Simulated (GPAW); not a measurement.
Ga:

```
Ga
1.0
     2.71648    0.00000    0.00000
     0.00000    2.71648    0.00000
     0.00000    0.00000    2.71648
Ga
1
Direct
  0.00000 0.00000 0.00000
```

The cell was built by a generator and needn't be a form met in nature.

| Item | Value |
| --- | --- |
| Program | GPAW 26.7.0 |
| Task | relaxation of cell and atoms |
| Functional | RPBE |
| Dispersion | D3(BJ) |
| Potentials or basis | the program's PAW data sets (release 1.2.1) made for this functional |
| Cutoff | 600 eV |
| Basis | pw |
| k mesh | 10 × 10 × 10 |
| Occupations | fermi-dirac, width 0.05 eV |
| Spin | no spin polarisation |

At the start: pressure -12.6 GPa; volume 20.05 Å³/atom.

Where does the relaxation end?

Over 5 steps the energy falls by 200.1 meV/atom and the volume is 16.01 Å³/atom (-20.1 %); space group Pm-3m (No. 221, to 0.05 Å).

The path:
```tsv
step	energy change (eV)	largest force (eV/Å)	pressure (GPa)	volume (Å³)
1	0.0000	0.0000	-12.62	20.05
2	-0.0971	0.0000	-10.53	18.73
3	-0.1658	0.0000	9.18	14.74
4	-0.1989	0.0000	-1.51	16.25
5	-0.2001	0.0000	-0.08	16.01
```

Final structure:
```xyz
1
Lattice="2.5202 0.0000 0.0000 0.0000 2.5202 0.0000 0.0000 0.0000 2.5202" Properties=species:S:1:pos:R:3 pbc="T T T"
Ga    0.0000    0.0000    0.0000
```

Caveat: the real-space grid changes only in steps as the cell moves; the volume moved by over 15 % at a fixed basis, so the end points are rough; pairwise dispersion overbinds metals, which lowers pressure and volume.

The RPBE+D3(BJ) cell relaxation behind this took 12 s of wall time on one thread of Intel Xeon 6975P-C (Granite Rapids). The host was shared with other jobs, which can slow a run.
